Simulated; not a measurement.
## ScCo₂: relaxation step by step

A trial structure of ScCo₂ was built thus: random cell by space group and Wyckoff sites (P4mm, No. 99). Lengths were set from tabulated atomic sizes, so they are only a guess.

```
Sc Co
1.0
     3.31720    0.00000    0.00000
     0.00000    3.31720    0.00000
     0.00000    0.00000    7.97895
Sc Co
2 4
Direct
  0.00000 0.00000 0.21487
  0.50000 0.50000 0.73620
  0.00000 0.50000 0.99451
  0.50000 0.00000 0.99451
  0.00000 0.00000 0.74558
  0.00000 0.00000 0.47365
```

Method: DFT PBE, scalar-relativistic, plane waves, PAW. Cutoff 420 eV, Gaussian smearing, Γ-centred meshes. Cell and atoms relax first on a coarse mesh and then on a finer one. In between, the cell is made exact in the group found at 0.06 Å. In metals the finer mesh still leaves noise of several meV/atom or more. The steps can't lower the symmetry of their start. Collinear spin, starting moments Co 3.0 (×4) μB.

Steps on the 6×6×2 mesh (6 atoms, 12 steps). The free energy counts from the last step; the plane-wave basis is renewed at times, which shifts energy and pressure.

```tsv
step	ΔF (meV/atom)	V (Å³/atom)	P (GPa)	largest force component (eV/Å)
1	356.4	14.63	17.41	2.658
2	176.1	15.51	6.63	1.708
3	87.6	15.26	6.96	1.195
4	27.0	15.85	2.66	0.879
5	15.6	16.27	2.16	0.515
6	6.9	16.55	-0.92	0.348
7	3.9	16.46	0.09	0.161
8	3.3	16.55	0.03	0.051
9	3.2	16.55	0.01	0.008
10	0.2	16.55	0.45	0.010
11	0.1	16.65	0.00	0.019
12	0.0	16.65	0.00	0.019
```

The relaxed structure, after a last relaxation on the converged mesh:

```cif
data_structure
_symmetry_space_group_name_H-M 'P 1'
_symmetry_Int_Tables_number 1
_cell_length_a 3.4935
_cell_length_b 3.4935
_cell_length_c 8.1679
_cell_angle_alpha 90.000
_cell_angle_beta 90.000
_cell_angle_gamma 90.000
_cell_volume 99.69
loop_
_atom_site_label
_atom_site_type_symbol
_atom_site_fract_x
_atom_site_fract_y
_atom_site_fract_z
_atom_site_occupancy
Sc1 Sc 0.00000 0.00000 0.22231 1
Sc2 Sc 0.50000 0.50000 0.65312 1
Co1 Co 0.00000 0.50000 0.98006 1
Co2 Co 0.50000 0.00000 0.98006 1
Co3 Co 0.00000 0.00000 0.79963 1
Co4 Co 0.00000 0.00000 0.52415 1
```

The symmetry stays P4mm (No. 99). The volume per atom grows by 13.5 %, from 14.6 to 16.6 Å³. The shortest distance goes from 2.06 Å (Sc–Co) to 2.25 Å (Co–Co). The energy falls by about 0.36 eV/atom (the start's value is from the coarse mesh). Sc on its first site has 1 Co at 2.47 Å, 4 Co at 2.64 Å, 1 Co at 3.45 Å and 4 Sc at 3.49 Å; Sc on its second site is surrounded by 8 Co at 2.69–2.74 Å, 4 Co at 3.19 Å and 4 Sc at 3.49 Å; around Co on a site of symmetry 2mm lie 2 Co at 2.29 Å, 4 Co at 2.47 Å, 2 Sc at 2.64 Å and 2 Sc at 3.19 Å; 2 more sites not described.

```yaml
Volume_per_atom: 16.61 Å³
Density: 5.42 g/cm³
Formation_energy: +0.18 eV/atom
Gap_on_the_10×10×6_mesh_of_the_6-atom_cell: 0 eV (a metal)
Net_moment_per_atom: 0.72 μB
Moment_by_site: Sc -0.2 (×2); Co 1.4 (×3), 1.1 μB
```

Energies over the elements count from the elements' standard structures at the same level, with no fitted energy shifts.

The last run used collinear spin and Gaussian smearing of 0.10 eV. Another magnetic order may lie lower. A structure relaxed within its symmetry needn't be a true minimum. In all, the 3 runs took 4.1 min on 4 threads of Intel(R) Xeon(R) Platinum 8375C CPU @ 2.90GHz (Ice Lake), on a shared host.
